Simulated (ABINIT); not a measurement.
ZrS2, 3 atoms in the cell. The structure is hexagonal, space group P-6m2 (No. 187). Conventional cell: a = 4.275 Å, b = 4.275 Å, c = 3.609 Å, α = 90.00°, β = 90.00°, γ = 120.00°. Zr (site symmetry -6m2) is surrounded by 3 S at 2.47 Å. Around S (site symmetry -6m2) lie 3 Zr at 2.47 Å. S (site symmetry -6m2) is surrounded by 6 S at 3.06 Å and 6 Zr at 3.06 Å. The cell was built by a generator and needn't be a form met in nature.

* Program: ABINIT 10.8.3 (patched build)
* Task: single point
* Functional: PBE
* Potentials or basis: JTH PAW PBE v2.0
* Cutoff: 544 eV
* k mesh: 7 × 7 × 7
* Occupations: fermi-dirac, width 0.05 eV
* Spin: no spin polarisation
* Fine-grid cutoff: 1088.46 eV

Potentials or basis: JTH PAW PBE v2.0.

Launch:

```sh
$ abinit run.abi > log 2>&1
```

Hardware: 1 thread of Arm Neoverse V1, on a shared host.

Task: Estimate the wall time of this run.

Result: Run time: 66 s on 1 thread of Arm Neoverse V1, with other jobs on the host, peak memory 0.16 GiB. Counts: scf iterations 12, mpi ranks 1, k points 64, bands 16, plane waves 1659.
